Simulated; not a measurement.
Method: DFT PBE, scalar-relativistic, plane waves, PAW. All cells share a 420 eV cutoff and Γ-centred k meshes spaced about 0.3 Å⁻¹ or finer (0.25 for metals, 2π included). No spin polarisation in the final relaxations.

Temperature and zero-point effects are left out. All come from trial cells, and lower structures may exist.

Problem. Order these relaxed structures of Zn5Cd2Te by energy, lowest first, with the energy over the lowest of them.
A.

```cif
data_structure
_symmetry_space_group_name_H-M 'P3'
_symmetry_Int_Tables_number 143
_cell_length_a 4.4871
_cell_length_b 4.4871
_cell_length_c 10.4235
_cell_angle_alpha 90.000
_cell_angle_beta 90.000
_cell_angle_gamma 120.000
_cell_volume 181.75
loop_
_atom_site_label
_atom_site_type_symbol
_atom_site_symmetry_multiplicity
_atom_site_Wyckoff_symbol
_atom_site_fract_x
_atom_site_fract_y
_atom_site_fract_z
_atom_site_occupancy
Zn1 Zn 3 d 0.66611 0.66606 0.35600 1
Zn2 Zn 1 a 0.00000 0.00000 0.76980 1
Zn3 Zn 1 c 0.66667 0.33333 0.12705 1
Cd1 Cd 1 c 0.66667 0.33333 0.59769 1
Cd2 Cd 1 b 0.33333 0.66667 0.72061 1
Te1 Te 1 a 0.00000 0.00000 0.02686 1
```

B.

```cif
data_structure
_symmetry_space_group_name_H-M 'P-3m1'
_symmetry_Int_Tables_number 164
_cell_length_a 3.0259
_cell_length_b 3.0259
_cell_length_c 20.2789
_cell_angle_alpha 90.000
_cell_angle_beta 90.000
_cell_angle_gamma 120.000
_cell_volume 160.80
loop_
_atom_site_label
_atom_site_type_symbol
_atom_site_symmetry_multiplicity
_atom_site_Wyckoff_symbol
_atom_site_fract_x
_atom_site_fract_y
_atom_site_fract_z
_atom_site_occupancy
Zn1 Zn 2 d 0.66667 0.33333 0.60154 1
Zn2 Zn 1 b 0.00000 0.00000 0.50000 1
Zn3 Zn 2 c 0.00000 0.00000 0.29819 1
Cd1 Cd 2 d 0.66667 0.33333 0.82439 1
Te1 Te 1 a 0.00000 0.00000 0.00000 1
```

C.

```cif
data_structure
_symmetry_space_group_name_H-M 'P4/mmm'
_symmetry_Int_Tables_number 123
_cell_length_a 4.3034
_cell_length_b 4.3034
_cell_length_c 8.5860
_cell_angle_alpha 90.000
_cell_angle_beta 90.000
_cell_angle_gamma 90.000
_cell_volume 159.01
loop_
_atom_site_label
_atom_site_type_symbol
_atom_site_symmetry_multiplicity
_atom_site_Wyckoff_symbol
_atom_site_fract_x
_atom_site_fract_y
_atom_site_fract_z
_atom_site_occupancy
Zn1 Zn 4 i 0.00000 0.50000 0.21719 1
Zn2 Zn 1 c 0.50000 0.50000 0.00000 1
Cd1 Cd 1 a 0.00000 0.00000 0.00000 1
Cd2 Cd 1 d 0.50000 0.50000 0.50000 1
Te1 Te 1 b 0.00000 0.00000 0.50000 1
```

D.

```cif
data_structure
_symmetry_space_group_name_H-M 'P3'
_symmetry_Int_Tables_number 143
_cell_length_a 4.6183
_cell_length_b 4.6183
_cell_length_c 9.5464
_cell_angle_alpha 90.000
_cell_angle_beta 90.000
_cell_angle_gamma 120.000
_cell_volume 176.33
loop_
_atom_site_label
_atom_site_type_symbol
_atom_site_symmetry_multiplicity
_atom_site_Wyckoff_symbol
_atom_site_fract_x
_atom_site_fract_y
_atom_site_fract_z
_atom_site_occupancy
Zn1 Zn 3 d 0.67040 0.67492 0.39001 1
Zn2 Zn 1 a 0.00000 0.00000 0.72182 1
Zn3 Zn 1 b 0.33333 0.66667 0.64808 1
Cd1 Cd 1 c 0.66667 0.33333 0.66372 1
Cd2 Cd 1 c 0.66667 0.33333 0.12767 1
Te1 Te 1 a 0.00000 0.00000 0.00867 1
```

Solution. D (0 meV/atom), A (21 meV/atom), B (128 meV/atom), C (141 meV/atom). Forms: D P3; A P3; B P-3m1; C P4/mmm. Counting Cd or Zn atoms around Te (for each partner element, those within 1.25 times its shortest distance or 1.15 times the sum of covalent radii, where it is the nearest in units of that sum or under 1.3; a plus sign parts groups by distance over the sum of covalent radii; the shortest distance is added where it exceeds 1.18 times the sum of covalent radii): D has Te 4; A has Te 4; B has Te 6 from 4.0 Å; C has Te 4+8. B holds Te–Te nets (shortest 3.03 Å) (bonds between like non-metal atoms; other contacts aren't counted).

The k mesh leaves some 4 meV/atom of noise in the energy of each metallic cell. Spin–orbit coupling, which can matter for Te, is left out. Cells relaxed within their symmetry can be saddle points. Some candidate types were left out of the draw beforehand, so a known form may be missing.

Timing: 8 of the runs behind this (PBE cell relaxation; inputs of 8 atoms) took 24 s to 9.3 min of wall time each (median 1.7 min), on one thread of Intel Xeon 6975P-C (Granite Rapids). Launch command: `dft run input.yaml --threads 1 --pin off --max-ram 2560MiB --backend cpu --events-out ev --progress --plain --runs-dir out`. The hosts were shared with other jobs. The program was a development build.
